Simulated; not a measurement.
input.yaml

```yaml
crystal:
  lattice:
    - [-1.8036964422, 1.8112235191, 1.3824086763]
    - [1.8112235191, -1.8036964422, 1.3824086763]
    - [3.0265737699, 3.0265737699, -1.3686228212]
  atoms:
    - { symbol: Mn, position: [0.0009474629, 0.9990525371, 0.0], spin: 3.412 }
    - { symbol: Mn, position: [0.7490525371, 0.2509474629, 0.5], spin: -3.412 }
hamiltonian:
  xc: r2scan
  pseudopotentials:
    kind: paw
    paw:
      Mn: "pseudopotentials/Mn.paw"
basis:
  ecutwfc: 500
  fft_grid_basis: typed
kpoints:
  mp_grid: { grid: [15, 15, 9], shift: [0, 0, 0] }
magnetization:
  spin_polarized: true
scf:
  occupations: { method: fermi_dirac, width: 0.05 }
  lower_state_search: "off"
output:
  stress: true
```

Output

```
Engine: dft, x86_64-unknown-linux-gnu
Pseudopotentials: kind: paw
Pseudopotential: Mn, paw, valence charge 15, recommended cutoff 500 eV (meta_gga) 
Functional definition: r2SCAN
  parameter k0 = 0.174
  parameter k1 = 0.065
  parameter a1 = 4.9479
  exchange = r2scan_x(k0 = k0, k1 = k1, a1 = a1)
  correlation = r2scan_c
Crystal: 2 atoms, lattice volume = 30.287 Å³
Basis set: ecut = 500 eV, 767 PW (Γ), exchange–correlation on 96×96×144 points (64 copies of the dense FFT grid, shifted against one another)
Bands: 23, of which v1, the nominal top of the filled ones, is band 15 counted from 1 (14 counted from 0)
Symmetry: 2 space group operations
Space group: C2 (ITA 5), of the structure as read, at distance tolerance 3.1e-5 Å
Magnetic group: BNS 15.88 (UNI 95), of the structure as read, at distance tolerance 3.1e-5 Å
k-points: 544 of 2025 (time reversal used)
Non-local potential: Mn, projectors of the file, l = 0: 3, l = 1: 2, l = 2: 3, l = 3: 1
PAW form: soft (Blöchl's): semilocal exchange-correlation on the pseudo side does not see the compensation charge
PAW frozen core: Mn, regenerated for the run's functional (the file was generated under x = pbe(κ = 0.804, μ = 0.2195149727645171), c = pbe(β = 0.06672455060314922))
PAW one-centre angular grid: Mn, 590 points (default); XC on 160 Gauss nodes
Initial density: superposition of atomic densities (chi_scale 0.1, normalization cell)
Starting moments: Σ|m| = 6.824 μB on 2 of 2 sites
Starting magnetic order: antiferromagnet; an inversion exchanges its spin sublattices: spin-degenerate at every k-point
Initial wavefunctions: pseudopotential atomic-orbital guess
Functional: x = r2scan, c = r2scan; τ floored in thin density (d = 2e-4 eV/Å³)
iter 1 solved again at ethr=5.79e-4 eV; its pass at ethr=3.10e-3 eV (dr2=1.74e-1 eV) is discarded
SCF iter   1: F=-7807.357401 eV  HF=-7807.223211 eV  |F-HF|=1.34e-1  |Δ(HF+E_count)|=         —  Δρ=3.29e-2 (↑3.29e-2 ↓3.29e-2)  dr2=1.74e-1  dr2_τ=8.99e-3  dr2_m=2.41e-1  M=-0.000 μB ∫|m|=7.109 μB  β_m=0.30  ethr=5.79e-4  ⟨swp⟩=1.2  Hψ=133522  notcnv=0
Mixer restart at iter 1: flushing history
spin=Collinear: Kerker preconditioning applied to the charge; magnetization (m = ρ↑ − ρ↓) channel mixes plain (no charge-response kernel on spin).
spin-set hold released at iteration 1 (the charge has settled, or the pull on large starting moments outlasts its swing): the magnetisation degrees of freedom join the quasi-Newton model from the next iteration; the mixer history was flushed
SCF iter   2: F=-7807.494033 eV  HF=-7807.384429 eV  |F-HF|=1.10e-1  |Δ(HF+E_count)|=   1.61e-1  Δρ=2.92e-2 (↑2.92e-2 ↓2.92e-2)  dr2=3.93e-2  dr2_τ=4.76e-3  dr2_m=2.18e-1  M=-0.000 μB ∫|m|=7.232 μB  β_m=0.30  ethr=5.79e-4  ⟨swp⟩=2.2  Hψ=46126  notcnv=0  defer=4  κ⁻¹=1.0e0(r=1)
SCF iter   3: F=-7807.531698 eV  HF=-7807.463372 eV  |F-HF|=6.83e-2  |Δ(HF+E_count)|=   7.89e-2  Δρ=2.31e-2 (↑2.31e-2 ↓2.31e-2)  dr2=1.92e-2  dr2_τ=2.64e-3  dr2_m=1.37e-1  M=0.000 μB ∫|m|=7.351 μB  β_m=0.30  ethr=1.31e-4  ⟨swp⟩=2.1  Hψ=48709  notcnv=0  defer=994  κ⁻¹=1.2e-1(r=2)
SCF iter   4: F=-7807.569170 eV  HF=-7807.571746 eV  |F-HF|=2.58e-3  |Δ(HF+E_count)|=   1.08e-1  Δρ=4.78e-3 (↑4.78e-3 ↓4.78e-3)  dr2=6.96e-3  dr2_τ=1.08e-4  dr2_m=3.45e-3  M=-0.000 μB ∫|m|=7.640 μB  β_m=0.30  ethr=6.39e-5  ⟨swp⟩=3.0  Hψ=58530  notcnv=0  defer=1182  κ⁻¹=8.7e-3(r=3)
SCF iter   5: F=-7807.573221 eV  HF=-7807.572284 eV  |F-HF|=9.37e-4  |Δ(HF+E_count)|=   5.38e-4  Δρ=1.96e-3 (↑1.96e-3 ↓1.96e-3)  dr2=1.01e-3  dr2_τ=2.26e-5  dr2_m=6.31e-4  M=0.000 μB ∫|m|=7.655 μB  β_m=0.30  ethr=2.32e-5  ⟨swp⟩=2.8  Hψ=52706  notcnv=0  defer=1794  κ⁻¹=5.5e-4(r=4)
SCF iter   6: F=-7807.574483 eV  HF=-7807.573868 eV  |F-HF|=6.15e-4  |Δ(HF+E_count)|=   1.58e-3  Δρ=1.23e-3 (↑1.23e-3 ↓1.23e-3)  dr2=2.85e-4  dr2_τ=9.11e-6  dr2_m=3.06e-4  M=-0.000 μB ∫|m|=7.695 μB  β_m=0.30  ethr=3.38e-6  ⟨swp⟩=2.0  Hψ=49084  notcnv=0  defer=1794  κ⁻¹=2.1e-4(r=5)
SCF iter   7: F=-7807.574683 eV  HF=-7807.574653 eV  |F-HF|=3.00e-5  |Δ(HF+E_count)|=   7.86e-4  Δρ=5.79e-4 (↑5.79e-4 ↓5.79e-4)  dr2=1.68e-4  dr2_τ=2.84e-6  dr2_m=1.91e-5  M=0.000 μB ∫|m|=7.690 μB  β_m=0.30  ethr=9.51e-7  ⟨swp⟩=2.0  Hψ=51130  notcnv=0  defer=1798  κ⁻¹=8.4e-5(r=6)
SCF iter   8: F=-7807.574780 eV  HF=-7807.574762 eV  |F-HF|=1.77e-5  |Δ(HF+E_count)|=   1.09e-4  Δρ=2.82e-4 (↑2.82e-4 ↓2.82e-4)  dr2=2.17e-5  dr2_τ=7.39e-7  dr2_m=1.20e-5  M=-0.000 μB ∫|m|=7.703 μB  β_m=0.30  ethr=5.59e-7  ⟨swp⟩=2.0  Hψ=39130  notcnv=0  defer=1798  κ⁻¹=3.2e-5(r=7)
SCF iter   9: F=-7807.574810 eV  HF=-7807.574782 eV  |F-HF|=2.84e-5  |Δ(HF+E_count)|=   2.00e-5  Δρ=1.54e-4 (↑1.54e-4 ↓1.54e-4)  dr2=5.32e-6  dr2_τ=2.19e-7  dr2_m=3.26e-6  M=0.000 μB ∫|m|=7.702 μB  β_m=0.30  ethr=7.24e-8  ⟨swp⟩=2.0  Hψ=37503  notcnv=0  defer=1798  κ⁻¹=3.6e-6(r=8)
SCF iter  10: F=-7807.574814 eV  HF=-7807.574815 eV  |F-HF|=1.01e-6  |Δ(HF+E_count)|=   3.29e-5  Δρ=8.47e-5 (↑8.46e-5 ↓8.47e-5)  dr2=2.55e-6  dr2_τ=3.94e-8  dr2_m=1.24e-6  M=-0.000 μB ∫|m|=7.703 μB  β_m=0.30  ethr=1.77e-8  ⟨swp⟩=2.0  Hψ=40124  notcnv=0  defer=1798  κ⁻¹=8.6e-7(r=8)
SCF iter  11: F=-7807.574815 eV  HF=-7807.574816 eV  |F-HF|=5.74e-7  |Δ(HF+E_count)|=   9.61e-7  Δρ=3.36e-5 (↑3.36e-5 ↓3.36e-5)  dr2=6.07e-7  dr2_τ=1.13e-8  dr2_m=9.99e-8  M=0.000 μB ∫|m|=7.701 μB  β_m=0.30  ethr=8.49e-9  ⟨swp⟩=2.0  Hψ=30900  notcnv=0  defer=1798  κ⁻¹=2.4e-7(r=8)
Error: SIGTERM received: cancelled by the caller after 11 completed SCF iterations
```

The calculation hadn't finished when its time ran out.

Run time: the r2SCAN equation of state behind this (2 atoms in its input) was stopped at its time limit after 3.1 min of wall time on 2 threads of Intel Xeon Platinum 8259CL (Skylake/Cascade Lake). Launch command: `dft run input.yaml --threads 2 --pin off --max-ram 6144MiB --backend cpu --events-out ev --progress --plain --runs-dir out`. The host was shared with other jobs. The program was a development build.
